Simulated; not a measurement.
Level of theory: DFT PBE, scalar-relativistic, plane waves, PAW. Settings: cutoff 420 eV, Γ-centred meshes spaced at most about 0.3 Å⁻¹, and about 0.25 Å⁻¹ or finer for metals (2π included), Gaussian smearing. No spin polarisation.

Each guess is relaxed in cell and atoms at zero pressure, on a coarse mesh first where it starts far from rest and then on a converged one. The steps can't lower the symmetry of the start, but it can rise. Energies are static (0 K, no zero-point motion).

Two unrelaxed guesses for Rb4O:

A.

```yaml
crystal:
  lattice:
    - [-3.86967, 3.86967, 3.86967]
    - [3.86967, -3.86967, 3.86967]
    - [3.86967, 3.86967, -3.86967]
  atoms:
    - { symbol: Rb, position: [0.34400, 0.34400, 0.34400] }
    - { symbol: Rb, position: [0.65600, 0.00000, 0.00000] }
    - { symbol: Rb, position: [0.00000, 0.00000, 0.65600] }
    - { symbol: Rb, position: [0.00000, 0.65600, 0.00000] }
    - { symbol: O, position: [0.00000, 0.00000, 0.00000] }
```

B.

```yaml
crystal:
  lattice:
    - [-3.99095, 3.99095, 2.49395]
    - [3.99095, -3.99095, 2.49395]
    - [3.99095, 3.99095, -2.49395]
  atoms:
    - { symbol: Rb, position: [0.59819, 0.80284, 0.40103] }
    - { symbol: Rb, position: [0.80284, 0.40181, 0.20465] }
    - { symbol: Rb, position: [0.19716, 0.59819, 0.79535] }
    - { symbol: Rb, position: [0.40181, 0.19716, 0.59897] }
    - { symbol: O, position: [0.00000, 0.00000, 0.00000] }
```

Question: Where do they end, and which end is lower?

Answer: A ends lower, by 119 meV/atom. A: I-43m at 46.4 Å³/atom → I-43m at 68.8 Å³/atom; B: I4/m at 31.8 Å³/atom → I4/mmm at 50.5 Å³/atom. Counting Rb atoms around O (those within 1.25 times the shortest such distance or 1.15 times the sum of covalent radii), the end of A has O 4 and the end of B has O 8. End of A. Conventional cell: a = 8.827 Å. Rb has 1 O at 2.56 Å and 3 Rb at 4.17 Å; O has 4 Rb at 2.56 Å. End of B. Conventional cell: a = 11.512 Å, c = 3.812 Å. Rb has 2 O at 3.03 Å, 2 Rb at 3.33 Å, 2 Rb at 3.81 Å and 1 Rb at 4.70 Å; O has 8 Rb at 3.03 Å and 2 O at 3.81 Å.

Cells without such a test can be saddle points. Shaken at random and relaxed again, the end of A came back. A magnetic state wasn't ruled out in cells without spin, among them I-43m, I4/mmm.
